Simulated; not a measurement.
# SnGeO₂ (litharge sites, P4mm): the band gap by level of theory

All numbers come from an electronic-structure code. No magnetic order and no zero-point or thermal motion; the cell was built from a prototype and may be hypothetical.

SnGeO₂ on the sites of the litharge structure (relaxed group P4mm), relaxed with r2SCAN+rVV10. The symmetry is P4mm (No. 99, tetragonal); conventional cell a = 3.672 Å, c = 4.557 Å, 15.36 Å³ an atom. Around Sn lie 4 O at 2.20 Å; around Ge lie 4 O at 2.08 Å; around O lie 2 Ge at 2.08 Å and 2 Sn at 2.20 Å.

```
Sn Ge O
1.0
     3.67202    0.00000    0.00000
     0.00000    3.67202    0.00000
     0.00000    0.00000    4.55715
Sn Ge O
1 1 2
Direct
  0.00000 0.00000 0.25188
  0.50000 0.50000 0.77377
  0.50000 0.00000 0.98718
  0.00000 0.50000 0.98718
```

On this one geometry the levels give:
```
                                    level  k mesh  gap (eV)      kind           edges  least direct gap (eV)
                                      PBE   8×8×6      0.55  indirect  M–Γ (0.75) → M                   1.83
                                  PBE+SOC   8×8×6      0.49  indirect  M–Γ (0.73) → M                   1.78
                                   r2SCAN   8×8×6      0.74  indirect  M–Γ (0.75) → M                   2.16
                                    HSE06   6×6×4      1.06  indirect  M–Γ (0.73) → M                   2.52
                                     PBE0   6×6×4      1.72  indirect  M–Γ (0.73) → M                   3.17
G0W0@PBE (183 empty bands, 120 eV, 4×4×4)   4×4×4      0.85         –    Γ → M (mesh)                      –
```
PBE, PBE+SOC: smearing of 0.02 eV; the others have fixed occupations.
Wave cutoffs: 420 eV, 500 eV (r2SCAN).
Points off the special ones are mesh points or PBE's searched band edges, reused at the other levels.
The G0W0 gap is PBE's gap over the path plus the quasiparticle shift read on the mesh. The G0W0 figures hold for the stated bands, cutoff and mesh and aren't extrapolated.

With HSE06 the valence top lies at M–Γ (0.73 of the way from M) and the conduction bottom at M, 1.06 eV higher; the smallest vertical gap, at M, is 2.52 eV. Spin-orbit coupling changes the PBE gap by -0.07 eV, to 0.49 eV.

Taking G0W0@PBE (183 empty bands, 120 eV, 4×4×4), 0.85 eV, as the yardstick (a computed one, not at the basis limit), r2SCAN comes nearest, -0.11 eV off. The others: HSE06 +0.21, PBE -0.30, PBE0 +0.87 eV. The yardstick's own error is a tenth of an eV or more. r2SCAN covers 37 % of the step from PBE to HSE06. For gaps to 0.1 eV, spin-orbit coupling (up to 0.07 eV here) is at the margin. Among these functionals the gap stays indirect.

r2SCAN (ground state on 6×6×6): The clamped-ion dielectric constant comes out as 7.78 along x and y, 6.32 along z. Born charges, averaged over directions: Sn +3.11, Ge +3.15, O -3.13 e.

Only the levels marked +SOC include spin-orbit coupling.

The meshes of the hybrids are coarse, so their gaps aren't converged to the digits shown.

Run times: 9 timed runs behind this (inputs of 4 atoms) needed 5 to 72 s of wall time each (median 20 s), on 2 threads of AMD EPYC 7R13 (Zen 3), plus one NVIDIA H100 GPU for 4 of the runs. For example: PBE band structure, 5 s on 2 threads; r2SCAN single point, 8 s on 2 threads; r2SCAN+rVV10 relaxation, 39 s on 2 threads; HSE06 single point, 57 s on one NVIDIA H100 GPU, with 2 threads; PBE0 single point, 63 s on one NVIDIA H100 GPU, with 2 threads. Launch command of the longest: `dft run input.yaml --threads 2 --pin off --max-ram 20275MiB --backend cpu --events-out ev --progress --plain --runs-dir out`. The times give a sense of scale, and aren't a controlled comparison. The hosts were shared, so the times are rough. The program was a development build.
